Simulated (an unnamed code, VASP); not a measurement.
## Cross-check of ZrAl26N27 (Zr_Al) between VASP and the unnamed code

One calculation is typed for both programs; each brings its own data sets. How far apart do they land? The cell is taken from a series of runs on this material, whose earlier steps may have relaxed, scaled, displaced or heated it; both programs get it as it stands.

Calculated with the unnamed code; plane waves, with VASP 6.6.1 beside it; r2SCAN.

**1. Set-up**

The cell holds 54 atoms: 26 Al, 27 N and 1 Zr. Its edges and angles: a = 9.269 Å, b = 9.269 Å, c = 9.269 Å, α = 60.0°, β = 60.0°, γ = 60.0°. It derives from AlN (AlN (F-43m)). Nearest the centre at fractional (0.333, 0.667, 0.667): Zr54 at 0.13 Å, N41 at 2.06 Å, N35 at 2.06 Å, N44 at 2.11 Å, N43 at 2.12 Å, Al23 at 3.05 Å, Al3 at 3.05 Å, Al26 at 3.07 Å.

Coordinates:

```xyz
54
Lattice="0.0000 6.5542 6.5542 6.5542 0.0000 6.5542 6.5542 6.5542 0.0000" Properties=species:S:1:pos:R:3 pbc="T T T"
Al    0.0052    6.5483    6.5517
Al    2.1888    8.7315    6.5522
Al   10.8976    4.3935    6.5767
Al    8.7371   13.1056    8.7345
Al    4.3621    8.7309    8.7288
Al    6.5599   10.9284    8.7273
Al    4.3922    6.5477   10.8780
Al    6.5521    2.1861    4.3793
Al    8.7430   10.8989   10.8774
Al    6.5502    8.7368    2.1912
Al    2.2329    4.3700    2.1718
Al    4.3637    6.5029    2.1677
Al    2.1791    2.2062    4.3239
Al    4.3713    4.3664    4.3794
Al    6.5307    6.5569    4.3234
Al    4.4033    2.2175    6.5562
Al    6.5178    4.3322    6.5577
Al   13.1025   10.9165   10.9216
Al    2.1843    6.5530    4.3876
Al   10.9267    8.7407   10.9189
Al    2.1798    4.3740    6.5517
Al    4.3632    6.5573    6.5522
Al    6.5805    8.7108    6.5774
Al   10.9228   10.9188    8.7454
Al    6.5555    6.6016    8.7261
Al    8.6889    8.7320    8.7214
N     1.0916    1.0959    1.0907
N     3.2808    3.2343    1.0909
N     5.5070    5.4593    1.0888
N     3.2808    1.0950    3.2707
N     5.4635    3.2781    3.2772
N     7.6440    5.4581    3.2714
N     5.4558    1.0949    5.4635
N     7.6489    3.2893    5.4650
N     9.9069    5.3880    5.3145
N     1.1020    3.2933    3.2636
N     3.2806    5.4571    3.3299
N     5.4438    7.6337    3.2603
N     3.2804    3.2698    5.4636
N     5.4745    5.4631    5.4649
N     7.5735    7.7206    5.3144
N     5.4620    3.2761    7.6530
N     7.5101    5.3248    7.7606
N     9.9661    7.7801    7.7471
N     1.0942    5.4627    5.4626
N     3.2807    7.6493    5.4613
N     5.4644    9.8327    5.4804
N     3.2818    5.4601    7.6450
N     5.4199    7.6494    7.6452
N     7.6452    9.8758    7.6430
N     5.4793    5.4704    9.8180
N     7.6428    7.6494    9.8840
N     9.8200    9.8122    9.8146
Zr    8.7358    6.5488    6.6877
```

**2. The unnamed code: single point, r2SCAN**

The unnamed code runs on its PAW soft_1 files.

A single point takes one fixed geometry, so differences don't come from the geometry; what else differs is listed under the comparison.

input.yaml

```yaml
crystal:
  checkpoint: "../qm1_M2.relax.run"
  host: checkpoint
basis:
  ecutwfc: 500
  xc_grid: 2
hamiltonian:
  xc: r2scan
  pseudopotentials: { kind: paw, paw: { folder: soft_1 } }
kpoints:
  mp_grid: { grid: [2, 2, 2], shift: [0.5, 0.5, 0.5] }
scf:
  occupations: { method: fermi_dirac, width: 0.01 }
  max_iter: 80
output:
  forces: true
  eigenvalues: true
  charged_corrections: { defect_position: [0.333333, 0.666667, 0.666667] }
checkpoint:
  read: "../qm1_M2.relax.run"
  write: "../qm1_M2.point_neutral.run"
  compress: false
  write_wavefunctions: false
  write_every: 100000
magnetization:
  spin_polarized: true
  initial_magnetization: 1
  spin_locking: { lock_magnetization: hard }
```

Run with:

```bash
$ dft run input.yaml --threads 4 --pin off --max-ram 7536MiB --backend cpu --events-out ev --progress --plain --runs-dir out
```

Numbers of over 12 decimals in the logs are rounded to 6 here.

Log:

```text
Warning: This run holds its total moment fixed (magnetization.spin_locking.lock_magnetization: hard) and mixes its density by anderson or broyden (scf.mixing.algorithm, typed or taken by auto). Slabs with a fixed moment have converged under broyden above another state at the same moment, at the default mixing steps and at smaller ones, and under scf.lower_state_search: standard, light or off a state that such a mixer [...]
checkpoint.read: neither the saved density nor the saved orbitals are used: the state is of another total charge, and does not settle where this run's electrons and spins go. The run starts from its atoms. Which states do: the manual's quickstart, A charge series.
crystal.checkpoint: the structure is that of <dir>, a `relax` run, at its step 7: its result, under r2scan at a charge of -1 e; 54 atoms read, 1 with a starting moment; this deck's charge is 0 e; this run starts in the magnetic order that was found there; no density is read with it (checkpoint.read); crystal.structure_sha256 for this input is
Engine: dft, aarch64-unknown-linux-gnu
Pseudopotentials: kind: paw
Pseudopotential: Al, paw, valence charge 3, recommended cutoff 500 eV (meta_gga), soft_1/Al.paw
Pseudopotential: N, paw, valence charge 5, recommended cutoff 500 eV (meta_gga), soft_1/N.paw
Pseudopotential: Zr, paw, valence charge 12, recommended cutoff 500 eV (meta_gga), soft_1/Zr.paw
Functional definition: r2SCAN
  parameter k0 = 0.174
  parameter k1 = 0.065
  parameter a1 = 4.9479
  exchange = r2scan_x(k0 = k0, k1 = k1, a1 = a1)
  correlation = r2scan_c
Crystal: 54 atoms, lattice volume = 563.102 Å³
Basis set: ecut = 500 eV, 14331 PW (Γ), exchange–correlation on 144×144×144 points (8 copies of the dense FFT grid, shifted against one another)
Bands: 167, of which v1, the nominal top of the filled ones, is band 113 counted from 1 (112 counted from 0)
Symmetry: 1 space group operations
Space group: P1 (ITA 1), of the structure as read, at distance tolerance 8.3e-5 Å
Magnetic group: BNS 1.1 (UNI 1), of the structure as read, at distance tolerance 8.3e-5 Å
k-points: 4 of 8 (time reversal used)
Non-local potential: Al, projectors of the file, l = 0: 2, l = 1: 2, l = 2: 1
Non-local potential: N, projectors of the file, l = 0: 2, l = 1: 2, l = 2: 1
Non-local potential: Zr, projectors of the file, l = 0: 3, l = 1: 2, l = 2: 2, l = 3: 1
PAW form: soft (Blöchl's): semilocal exchange-correlation on the pseudo side does not see the compensation charge
PAW frozen core: Al, regenerated for the run's functional (the file was generated under x = pbe(κ = 0.804, μ = 0.219515), c = pbe(β = 0.066725))
PAW frozen core: N, regenerated for the run's functional (the file was generated under x = pbe(κ = 0.804, μ = 0.219515), c = pbe(β = 0.066725))
PAW frozen core: Zr, regenerated for the run's functional (the file was generated under x = pbe(κ = 0.804, μ = 0.219515), c = pbe(β = 0.066725))
PAW one-centre angular grid: Al, 302 points (default); XC on 160 Gauss nodes
PAW one-centre angular grid: N, 302 points (default); XC on 160 Gauss nodes
PAW one-centre angular grid: Zr, 590 points (default); XC on 160 Gauss nodes
Initial density: superposition of atomic densities (chi_scale 0.1, normalization cell, long waves kept (reshape's long-wave potential 0.24 eV rms))
Starting moments: Σ|m| = 1 μB on 1 of 54 sites
Initial wavefunctions: pseudopotential atomic-orbital guess
Functional: x = r2scan, c = r2scan; τ floored in thin density (d = 2e-4 eV/Å³)
SCF iter   1: F=—  HF=-28745.871005 eV  |F-HF|=—  |Δ(HF+E_count)|=         —  Δρ=6.60e-2 (↑6.60e-2 ↓6.59e-2)  dr2=1.23e2  dr2_τ=3.58e0  dr2_m=8.13e-2  M=1.000 μB ∫|m|=1.134 μB  β_m=1.00  ethr=3.10e-3  ⟨swp⟩=6.0  Hψ=5787  notcnv=0  defer=176
preconditioner: auto → Resta (q_TF=auto, 2.341 Å⁻¹)  ε∞=3.4  [insulator: Δε(μ)=0.116 eV  Ē_g=14.745 eV  σ=0.010 eV  W_gap=0.99  n_scr=112 (ndim 8)  ℏωp=23.1 eV  f_vac=0.000  D(μ)=0.30/eV (n_scr^D=0)  ε∞_Penn≈3.4]
spin=Collinear: Resta preconditioning applied to the charge; magnetization (m = ρ↑ − ρ↓) channel mixes plain (no charge-response kernel on spin).
SCF iter   2: F=—  HF=-28722.608824 eV  |F-HF|=—  |Δ(HF+E_count)|=    2.33e1  Δρ=3.48e-2 (↑3.48e-2 ↓3.48e-2)  dr2=3.56e1  dr2_τ=2.71e-1  dr2_m=3.68e-3  M=1.000 μB ∫|m|=1.155 μB  β_m=1.00  ethr=3.10e-3  ⟨swp⟩=3.0  Hψ=2501  notcnv=0  defer=391  κ⁻¹=1.0e0(r=1)
[...]
atom  10  N     -0.02730745    -0.02667568    -0.15757489
  atom  11  Al    -0.04370353    -0.04477922     0.38566420
  atom  12  N      0.00499346     0.00643075    -0.01418619
  atom  13  Al     0.29756958     0.36171834    -0.15871943
  atom  14  N     -0.10130486    -0.15186292     0.02227623
  atom  15  Al    -0.14485133     0.21689444     0.13121068
  atom  16  N      0.05767490    -0.00717144     0.01805941
  atom  17  Al    -0.27765611    -0.24070100    -0.15761591
  atom  18  N     -0.47520807     0.38588687     1.17793606
  atom  19  Al     0.07025665     0.03163171    -0.01113401
  atom  20  N      0.01073287    -0.03232826    -0.09371572
  atom  21  Al    -0.38950346    -0.84228778     0.95019384
  atom  22  N     -0.10762884     0.11303533    -0.89283496
  atom  23  Al     0.87345780     0.40319534     0.93092316
  atom  24  N     -0.02032651    -0.03395062    -0.06526092
  atom  25  Al     0.36053122     0.29650219    -0.15872323
  atom  26  N     -0.15096749    -0.09801628     0.02206253
  atom  27  Al     0.22031869    -0.14834574     0.13208724
  atom  28  N     -0.00394438     0.05611982     0.01977158
  atom  29  Al    -0.24356237    -0.27953803    -0.16149126
  atom  30  N      0.40079516    -0.47734414     1.18244353
  atom  31  Al     0.34148066     0.34108637    -0.36062933
  atom  32  N     -0.03650266    -0.03395046     0.02847654
  atom  33  Al    -0.25334461    -0.25348321    -0.29499965
[...]
atom  47  Al    -0.78448742     0.82852055    -0.39581373
  atom  48  N     -0.00930039    -0.84658994    -0.08489136
  atom  49  Al     0.03039869     0.06856214    -0.00957308
  atom  50  N     -0.03266518     0.01140499    -0.09678601
  atom  51  Al    -0.83499139    -0.38312524     0.94622268
  atom  52  N      0.11365763    -0.10894931    -0.88695057
  atom  53  Al     0.39771838     0.87303888     0.93302212
  atom  54  N     -0.03718095    -0.02183480    -0.07060898
  max |Σ_I F_I| component: 5.43e-3 eV/Å
--- Band table (eV; the first three rows and the last of 8) ---
  k-point 0 ↑: bands = [... 109 lower, 6.8588, 7.0373, 7.0517, 10.3257, 10.6306, 11.6490, 11.7604, 11.8973, ... 50 higher]
  k-point 1 ↑: bands = [... 109 lower, 6.8601, 6.9527, 7.0079, 10.1656, 10.6632, 11.7143, 11.9493, 11.9671, ... 50 higher]
  k-point 2 ↑: bands = [... 109 lower, 6.8602, 6.9366, 7.0410, 10.2583, 10.6566, 11.5510, 11.8805, 11.9585, ... 50 higher]
  k-point 3 ↓: bands = [... 109 lower, 6.8691, 6.9462, 7.0509, 11.0402, 11.5416, 11.7948, 11.9863, 12.1189, ... 50 higher]
```

The job ended after 2.2 min (4 threads of Arm Neoverse V2, shared host; peak memory 3 GiB).

**3. VASP: single point, r2SCAN**

The same cell, functional, mesh and smearing now go to VASP, with its own data sets.

Lines of VASP's logs that name or quote its potential files are left out.

INCAR

```
SYSTEM = ZrAl26N27
PREC = Accurate
ENCUT = 580
EDIFF = 1E-06
NELM = 200
ISMEAR = -1
SIGMA = 0.01
LREAL = Auto
ALGO = Normal
METAGGA = R2SCAN
LASPH = .TRUE.
NBANDS = 152
ISPIN = 2
MAGMOM = 0 0 0 0 0 0 0 0 0 0 0 0 0 0 0 0 0 0 0 0 0 0 0 0 0 0 0 0 0 0 0 0 -0 0 0.02 0 0.01 0 -0 0 0.02 -0 0 0.01 0 0 -0 0 0 0 0 0.01 0 0.1
LMAXMIX = 4
LORBIT = 11
LWAVE = .FALSE.
LCHARG = .FALSE.
ISIF = 2
ISYM = 0
NUPDOWN = 1
GGA_COMPAT = .FALSE.
LMIXTAU = .TRUE.
KPAR = 4
```

POSCAR

```
ZrAl26N27
1.0
    0.0000000000      6.5541898631      6.5541898631
    6.5541898631      0.0000000000      6.5541898631
    6.5541898631      6.5541898631      0.0000000000
Al N Zr
26 27 1
Direct
    0.9989689207      0.0006566048      0.0001319605
    0.9989751527      0.0007230567      0.3332246943
    0.0055414750      0.9978994518      0.6647869532
    0.9995914911      0.3330706797      0.9999787144
    0.9991743212      0.3326110122      0.3329353159
    0.9990376940      0.3325208146      0.6683474294
    0.9942890098      0.6654145180      0.0047212213
    0.0010152574      0.6671550161      0.3325303693
    0.9942726589      0.6653337478      0.6686248867
    0.3339695157      0.0003583295      0.9990341920
    0.3287061927      0.0026512527      0.3380385612
    0.3285576111      0.0021816262      0.6636096592
    0.3319227571      0.3277960754      0.0046833074
    0.3337176246      0.3344627161      0.3324881866
    0.3318241612      0.3278160538      0.6685937071
    0.3334044332      0.6668968768      0.0049337620
    0.3335392185      0.6669995925      0.3274466852
    0.6664133818      0.9999366678      0.9991651868
    0.6679893624      0.0014461922      0.3318230740
    0.6662064228      0.9997301870      0.6674024423
    0.6671977111      0.3324241123      0.0001611258
    0.6672284501      0.3324603575      0.3332440598
    0.6642794951      0.3392561191      0.6647621270
    0.6668533746      0.6674674999      0.9990661427
    0.6692062537      0.6621682217      0.3380260095
    0.6686202729      0.6620459424      0.6636548108
    0.0835399014      0.0828785728      0.0836718582
    0.0796787207      0.0867658376      0.4137949357
    0.0794199038      0.0866960385      0.7535314610
    0.0827650393      0.4162574620      0.0843051947
    0.0832839708      0.4167263152      0.4168689282
    0.0828081881      0.4163262935      0.7499568833
    0.0841124680      0.7494786303      0.0829386198
    0.0843324558      0.7494892209      0.4175277102
    0.0607023254      0.7501593680      0.7613741147
    0.4161379410      0.0818004366      0.0863398014
    0.4200703401      0.0879903576      0.4125428794
    0.4157822875      0.0816537124      0.7489288397
    0.4160022416      0.4176054742      0.0828912779
    0.4160250585      0.4177747942      0.4174979414
    0.4166391052      0.3942004351      0.7613263312
    0.4170662095      0.7505807448      0.0827848378
    0.4253263064      0.7587449861      0.3870994321
    0.4242369226      0.7577718012      0.7628016398
    0.7499872088      0.0834641658      0.0834810394
    0.7498982007      0.0833578121      0.4171894532
    0.7513311209      0.0848389055      0.7488916712
    0.7493959927      0.4170338818      0.0836815248
    0.7533057840      0.4131496160      0.4137919932
    0.7532291059      0.4128934770      0.7535673224
    0.7483093863      0.7496648574      0.0863299411
    0.7545287950      0.7535116850      0.4125779079
    0.7481297054      0.7493239945      0.7489531894
    0.3433426028      0.6770211632      0.6558379874
```

KPOINTS

```
Points of the shifted mesh
8
Reciprocal
 0.2500000000  0.2500000000  0.2500000000 1
 0.2500000000  0.2500000000  0.7500000000 1
 0.2500000000  0.7500000000  0.2500000000 1
 0.2500000000  0.7500000000  0.7500000000 1
 0.7500000000  0.2500000000  0.2500000000 1
 0.7500000000  0.2500000000  0.7500000000 1
 0.7500000000  0.7500000000  0.2500000000 1
 0.7500000000  0.7500000000  0.7500000000 1
```

The projector-augmented-wave data sets are Al, N and Zr_sv (PBE family, release 64).

Run with:

```bash
$ mpirun -np 8 vasp_std
```

Log:

```text
[banner, memory and clock lines left out]
running    8 mpi-ranks, on    1 nodes
[...]
|                                                                             |
|           W    W    AA    RRRRR   N    N  II  N    N   GGGG   !!!           |
|           W    W   A  A   R    R  NN   N  II  NN   N  G    G  !!!           |
|           W    W  A    A  R    R  N N  N  II  N N  N  G       !!!           |
|           W WW W  AAAAAA  RRRRR   N  N N  II  N  N N  G  GGG   !            |
|           WW  WW  A    A  R   R   N   NN  II  N   NN  G    G                |
|           W    W  A    A  R    R  N    N  II  N    N   GGGG   !!!           |
|                                                                             |
|     For optimal performance we recommend to set                             |
|       NCORE = 2 up to number-of-cores-per-socket                            |
|     NCORE specifies how many cores store one orbital (NPAR=cpu/NCORE).      |
|     This setting can greatly improve the performance of VASP for DFT.       |
[...]
|                                                                             |
|     You enforced a specific xc type in the INCAR file but a different       |
|     [... a line on the potential file left out ...]
|     I HOPE YOU KNOW WHAT YOU ARE DOING!                                     |
|                                                                             |

 LDA part: xc-table for (None), standard interpolation
 POSCAR, INCAR and KPOINTS ok, starting setup
[...]
entering main loop
       N       E                     dE             d eps       ncg     rms          rms(c)
DAV:   1     0.100797325506E+04    0.10080E+04   -0.11639E+05  4864   0.152E+03
DAV:   2    -0.528991819098E+03   -0.15370E+04   -0.14590E+04  6000   0.317E+02
DAV:   3    -0.652056144491E+03   -0.12306E+03   -0.12191E+03  6112   0.948E+01
DAV:   4    -0.655889313856E+03   -0.38332E+01   -0.38157E+01  7568   0.140E+01
[...]
DAV:  20    -0.530549652207E+03   -0.26713E-05   -0.79787E-06  5408   0.912E-03    0.582E-03
DAV:  21    -0.530549657213E+03   -0.50059E-05   -0.14736E-06  3536   0.500E-03    0.537E-03
DAV:  22    -0.530549657329E+03   -0.11654E-06   -0.98709E-08  2816   0.117E-03
   1 F= -.53054966E+03 E0= -.53054966E+03  d E =-.234514E-07  mag=     1.0000
```

From OUTCAR (step 3):

```text
  FREE ENERGIE OF THE ION-ELECTRON SYSTEM (eV)
  ---------------------------------------------------
  free  energy   TOTEN  =      -530.5496573292 eV

  energy  without entropy=     -530.5496573058  energy(sigma->0) =     -530.54965732

 magnetization (x)
# of ion       s       p       d       tot
------------------------------------------
    1        0.000   0.001   0.000   0.001
    2        0.000   0.001   0.000   0.001
    3       -0.000   0.006   0.000   0.006
    4        0.000   0.000   0.000   0.000
    5        0.001   0.003   0.000   0.004
    6        0.001   0.003   0.000   0.004
    7        0.000   0.001   0.000   0.002
    8        0.000   0.002   0.000   0.002
    9        0.000   0.001   0.000   0.002
   10        0.000   0.000   0.000   0.000
   11        0.000   0.005   0.000   0.005
   12        0.000   0.005   0.000   0.006
   13        0.000   0.001   0.000   0.002
[...]
--------------------------------------------------
tot          0.046   0.124   0.172   0.342
```

The gap is read on the k-mesh alone, so it is an upper bound where the band edges lie off the mesh. The PAW data sets were made with PBE, which is usual practice but a small mismatch for other functionals.

**4. Comparison**

Known differences besides the potentials themselves: VASP starts from the moments at which the unnamed code ended; VASP keeps PBE cores, the unnamed code makes them for the functional; the cutoff is 500 eV in the unnamed code and 580 eV in VASP (PREC = Accurate, projectors in real space); site moments are counted in spheres of each program's own size. Total energies have different zeros and are not compared.

Compared:

| quantity | unnamed code | VASP | difference |
| --- | --- | --- | --- |
| total moment, fixed by the input (μB) | 1.00 | 1.00 | 0.00 |
| moment on Zr54 (μB) | 0.10 | 0.20 | -0.10 |

Forces on 9 of the 54 atoms, those with the largest forces and the largest differences (eV/Å; atoms numbered as in POSCAR):

| atom | unnamed code x, y, z | VASP x, y, z |
| --- | --- | --- |
| Al11 | -0.390, -0.842, 0.950 | -0.395, -0.843, 0.954 |
| Al12 | 0.873, 0.403, 0.931 | 0.870, 0.406, 0.934 |
| Al25 | -0.835, -0.383, 0.946 | -0.838, -0.387, 0.948 |
| Al26 | 0.398, 0.873, 0.933 | 0.398, 0.872, 0.935 |
| N35 | -0.475, 0.386, 1.178 | -0.461, 0.373, 1.168 |
| N41 | 0.401, -0.477, 1.182 | 0.389, -0.465, 1.172 |
| N43 | 0.677, 0.667, -0.247 | 0.652, 0.642, -0.223 |
| N44 | -0.720, -0.725, -0.070 | -0.693, -0.699, -0.046 |
| Zr54 | -0.005, 0.020, -1.910 | -0.011, 0.021, -1.942 |

The forces differ by 6.7 meV/Å r.m.s., which is 1.7 % of the r.m.s. force of 0.400 eV/Å (both taken over all components). The total moments and the pattern agree; the site moments differ because the programs count them in spheres of different size.

**5. Results**

```yaml
r_m_s_force_difference_single_point_r2scan: 1.7 % of the r.m.s. force
```

The r.m.s. force difference is 1.7 % of the r.m.s. force (single point, r2SCAN), within the 3 % picked in this series as the mark of a large difference. The single point, r2SCAN pair compares unlike magnetic states, so its differences don't measure the programs. Such differences can come from data sets, numerical settings and the points named under the comparisons, not from the functional's error against experiment.

[Lines on the potential files, build, host, timing and source positions are cut from VASP's logs without a mark.]

[Logs are printed without paths, hosts, clocks, repeated set-up lines and the standing remarks that a program may print on its own settings, such as how far it seeks lower states.]

[Hosts, paths, dates, database ids (printed as entryN), source tags and the programs' standing remarks are cut or masked in the printed files.]

[VASP runs that did not converge can be left out without a line of their own.]
